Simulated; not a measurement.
## Relaxing an invented ZrMo2C3 structure

Method: DFT PBE, scalar-relativistic, plane waves, PAW. Cutoff 420 eV, Gaussian smearing, Γ-centred meshes. Cell and atoms relax first on a coarse mesh, the cell is then made exact in the group found at 0.06 to 0.08 Å, and last on a converged mesh; the steps can't lower the symmetry of their start. No spin polarisation.

The guess for ZrMo2C3 was proposed by analogy with related compounds (P-3m1, No. 164). Its size is a guess.

```
Zr Mo C
1.0
     3.32975    0.00000    0.00000
    -1.66487    2.88365    0.00000
     0.00000    0.00000    8.15470
Zr Mo C
1 2 3
Direct
  0.00000 0.00000 0.00000
  0.33333 0.66667 0.33333
  0.66667 0.33333 0.66667
  0.66667 0.33333 0.16667
  0.33333 0.66667 0.83333
  0.00000 0.00000 0.50000
```

The zero of energy is the elements' standard structures at the same level; no fitted shifts are applied.

Task: Where does the relaxation end?

Result: The symmetry stays P-3m1 (No. 164). The volume per atom shrinks by 14.5 %, from 13.1 to 11.2 Å³. The shortest distance goes from 2.35 Å (Mo–C and Zr–C) to 2.19 Å (Mo–C). Conventional cell: a = 3.149 Å, c = 7.790 Å. Zr has 6 C at 2.30 Å, 6 Zr at 3.15 Å and 6 Mo at 3.19 Å; around Mo lie 6 C at 2.19–2.22 Å, 9 Mo at 3.12–3.15 Å and 3 Zr at 3.19 Å; C on a site of symmetry 3m has 3 Mo at 2.19 Å and 3 Zr at 2.30 Å; around C on a site of symmetry -3m lie 6 Mo at 2.22 Å.

```
CELL_PARAMETERS angstrom
3.14920 0.00000 0.00000
-1.57460 2.72729 0.00000
0.00000 0.00000 7.79028
ATOMIC_POSITIONS crystal
Zr 0.00000 0.00000 0.00000
Mo 0.33333 0.66667 0.33711
Mo 0.66667 0.33333 0.66289
C 0.66667 0.33333 0.18128
C 0.33333 0.66667 0.81872
C 0.00000 0.00000 0.50000
```

Task: How does it come out in energy, and is it a metal?

Result: The energy over the elements is −0.19 eV/atom and the gap on the 12×12×4 mesh of the 6-atom cell is 0 eV (a metal).

The last run used Gaussian smearing of 0.10 eV. The reference form of C is held partly by dispersion forces, which this level lacks. Symmetry constrained the relaxation, so the result can be a saddle point. Another cell of the same search, in R3m, lies 90 meV/atom lower, so this cell isn't the stable form at this level.

Wall time of the runs with 6 atoms in the input, where recorded: PBE single point, 4 s; PBE cell relaxation (3 runs), 7.2 s to 2.1 min each. They ran on one thread of Intel Xeon Gold 6455B (Sapphire Rapids). Launch command: `dft run input.yaml --threads 1 --pin off --max-ram 2560MiB --backend cpu --events-out ev --progress --plain --runs-dir out`. This isn't a like-for-like benchmark. The hosts were shared, and the program was a development build.
